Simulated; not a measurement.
# Settings compared: CsGeI3

The command:

```bash
dft run input.yaml --threads 1 --pin off --max-ram 2560MiB --backend cpu --events-out ev --progress --plain --runs-dir out
```

The input file (plane waves):

```yaml
crystal:
  lattice:
    - [4.17041, 2.315984, 3.738132]
    - [-4.113513, 2.29972, 3.681994]
    - [0.014363, -4.478474, 3.616433]
  atoms:
    - { symbol: I, position: [0.51012, 0.99407, 0.511471] }
    - { symbol: I, position: [0.515889, 0.515499, 0.988678] }
    - { symbol: I, position: [0.988354, 0.491447, 0.51874] }
    - { symbol: Cs, position: [0.005988, 0.001836, 0.018727] }
    - { symbol: Ge, position: [0.545096, 0.558958, 0.528836], spin: 0.3 }
kpoints:
  mp_grid: { grid: [3, 3, 3], shift: [0.5, 0.5, 0.5] }
magnetization:
  spin_polarized: true
scf:
  occupations: { method: fermi_dirac, width: 0.0296 }
hamiltonian:
  pseudopotentials: { kind: paw }
  xc: r2scan
basis:
  ecutwfc: 500
total_charge: -1.0
output:
  forces: true
  stress: true
  eigenvalues: true
```

Origin of the cell: a strained cell with displaced atoms, so it need not be a known compound.

Output of this run (shortened):

```
Pseudopotentials: kind: paw
Pseudopotential: I, paw, valence charge 17, recommended cutoff 500 eV (meta_gga), I.paw
Pseudopotential: Cs, paw, valence charge 9, recommended cutoff 500 eV (meta_gga), Cs.paw
Pseudopotential: Ge, paw, valence charge 14, recommended cutoff 500 eV (meta_gga), Ge.paw
Functional definition: r2SCAN
  exchange = r2scan_x(k0 = k0, k1 = k1, a1 = a1)
  correlation = r2scan_c
Crystal: 5 atoms, lattice volume = 206.770 Å³
Basis set: ecut = 500 eV, 5235 PW (Γ), exchange–correlation on 180×180×180 points (64 copies of the dense FFT grid, shifted against one another)
Bands: 46, of which v1, the nominal top of the filled ones, is band 38 counted from 1 (37 counted from 0)
Symmetry: 1 space group operations
[… 13 lines left out …]
Initial density: superposition of atomic densities (chi_scale 0.1, normalization cell, long waves kept (reshape's long-wave potential 0.00 eV rms))
Starting moments: Σ|m| = 0.3 μB on 1 of 5 sites
Functional: x = r2scan, c = r2scan; τ floored in thin density (d = 2e-4 eV/Å³)
SCF iter   1: F=—  HF=-32572.666169 eV  Δρ=2.43e-2  dr2=8.13e0  dr2_τ=3.89e-3  dr2_m=1.69e-1  M=0.150 μB ∫|m|=0.153 μB
SCF iter   2: F=—  HF=-32571.325861 eV  Δρ=1.74e-2  dr2=4.55e0  dr2_τ=1.46e-3  dr2_m=8.36e-2  M=0.209 μB ∫|m|=0.212 μB  defer=54  κ⁻¹=1.0e0(r=1)
SCF iter   3: F=—  HF=-32569.847512 eV  Δρ=5.96e-3  dr2=4.21e-1  dr2_τ=1.06e-3  dr2_m=4.14e-2  M=0.226 μB ∫|m|=0.230 μB  defer=50  κ⁻¹=4.9e-3(r=2)
SCF iter   4: F=—  HF=-32569.842382 eV  Δρ=4.96e-3  dr2=3.73e-1  dr2_τ=4.10e-4  dr2_m=2.08e-2  M=0.262 μB ∫|m|=0.267 μB  defer=54  κ⁻¹=2.1e-4(r=3)
SCF iter   5: F=—  HF=-32569.698531 eV  Δρ=2.94e-3  dr2=1.04e-1  dr2_τ=2.66e-4  dr2_m=1.07e-2  M=0.302 μB ∫|m|=0.309 μB  defer=53  κ⁻¹=2.2e-5(r=4)
[… 19 lines left out …]
SCF iter  25: F=—  HF=-32569.695635 eV  Δρ=5.85e-6  dr2=3.26e-7  dr2_τ=6.96e-10  dr2_m=7.92e-9  M=0.926 μB ∫|m|=0.986 μB  defer=67  κ⁻¹=4.0e-4(r=8)
SCF iter  26: F=—  HF=-32569.695635 eV  Δρ=3.28e-6  dr2=1.08e-7  dr2_τ=2.33e-10  dr2_m=2.01e-9  M=0.926 μB ∫|m|=0.986 μB  defer=67  κ⁻¹=3.6e-4(r=8)
SCF iter  27: F=—  HF=-32569.695635 eV  Δρ=2.00e-6  dr2=4.21e-8  dr2_τ=8.00e-11  dr2_m=7.11e-10  M=0.926 μB ∫|m|=0.986 μB  κ⁻¹=1.9e-4(r=8)
SCF iter  28: F=—  HF=-32569.695635 eV  Δρ=1.21e-6  dr2=1.49e-8  dr2_τ=2.50e-11  dr2_m=3.35e-10  M=0.926 μB ∫|m|=0.986 μB  κ⁻¹=2.9e-4(r=8)
SCF iter  29: F=-32569.695635 eV  HF=-32569.695635 eV  Δρ=7.90e-7  dr2=6.49e-9  dr2_τ=9.47e-12  dr2_m=1.44e-10  M=0.926 μB ∫|m|=0.986 μB
SCF 1 converged in 29 iterations: F = -32569.695635 eV  dr2 = 6.49e-9
this state was not tested for a lower state beside it, because the mixer in use, unlike msr1, does not test its closes by its own steps (another_mixer; see scf.mixing.algorithm and scf.lower_state_search)
SCF converged after 29 iterations
Magnetization: 0.9260 μB (37.9630 up, 37.0370 down)
Absolute magnetization: 0.9864 μB (∫|ρ↑−ρ↓|, with the PAW one-centre terms)
Spin contamination: 0.0063 ħ² per cell (⟨S²⟩ above its minimum at these occupations)
Per-site moments (μB) at R_I (Å): [(0.018356, 1.069855), (0.022350, 1.084030), (0.014680, 1.110115), (0.006501, 1.621081), (0.301640, 1.069855)]
Free energy (F): -32569.695635 eV
Harris-Foulkes:  -32569.695635 eV  (|F-HF|=2.89e-9)
Internal energy: -32569.692479 eV  (E = F + TS)
E sigma→0 (E₀):  -32569.694057 eV
Entropy (-TS):   -0.003156 eV (-0.631 meV/atom)
Fermi energy:    7.869619 eV
--- Per-component energies (eV) ---
  E_band       = -1431.232989
  E_kinetic    = 832.461136
  E_local      = -10130.251923  (includes V_loc(G=0)·N_el)
  E_nonlocal   = 174.127557
  E_hartree    = 4956.628339
  E_xc         = -605.038264
  E_vxc        = -639.934326  (∫ρ·V_xc dr)
  E_paw        = -21637.809615  (= ΣΔE_a)
  E_vpaw       = -1616.868861  (= ΣTr[D̂ρ^β])
  E_aug_tail   = -0.000070  (compensation charges beyond the density's cutoff)
  E_vtau       = 35.976792  (kinetic-family band-sum trace: ∫τ·v_τ [+ j·A + Jᵃ·Aᵃ] dr)
  E_ewald      = -6158.992911
  E_core_change = -0.816728  (= ΣΔE_core)
[… 5 lines left out …]
  atom   1  I     -1.379476     0.821204     1.123366
  atom   2  I     -0.054254    -1.351712     0.937560
  atom   3  I      0.962341     0.746583     0.872645
  atom   4  Cs     0.024035     0.003363     0.006185
  atom   5  Ge     0.447367    -0.219452    -2.939767
  max |Σ_I F_I| component: 1.41e-5 eV/Å
--- Stress (GPa, compression-positive) ---
        3.374200      -0.332890      -0.424463
       -0.332890       4.661721      -1.039849
       -0.424463      -1.039849       2.076501
  P = ⅓ Tr σ = 3.3708 GPa (33.708 kbar)
```

The same input was run again with these changes:

1. `scf.algorithm` default → density_mixing
2. `scf.eigensolver.kind` default → davidson; `basis.ecutwfc` 500 → "36.7 Ry"
3. `scf.n_extra_bands` default → 32; `hamiltonian.pseudopotentials` { kind: paw } → { kind: nc }
4. `magnetization` { spin_polarized: true } → { spin_polarized: true } (starts: small); typed moments: I1 0.2, I2 0.2, I3 0.2, Cs4 0.2, Ge5 0.2

```
 run        end  SCF iterations  P (GPa)  max force component (eV/Å)  moment (μB)  ΔE(σ→0) (meV/atom)
base  converged              29        –                       2.940         0.93                   0
   1  converged              29        –                       2.940         0.93                0.00
   2  converged              29        –                       2.940         0.93                0.01
   3  converged              31        –                       3.741         0.92                   –
   4  converged              36        –                       2.940         0.93                0.00
```

Energies are compared only where functional, datasets, charge and starting cell are the same.

Caveats of the base run: charged cell with a uniform background, whose pressure depends on convention; no spin-orbit coupling, though heavy elements are present; one start, so the magnetic state may not be the lowest; the k mesh is coarse if the cell is a metal.

Run 2: the cutoff lies below the datasets' advice.
Run 3: the cutoff lies below the datasets' advice.

The base run ran for 3.2 min on 1 thread of Intel(R) Xeon(R) Platinum 8259CL CPU @ 2.50GHz (Skylake/Cascade Lake), with other jobs on the host, peak memory 1 GiB, from the program's own first density.
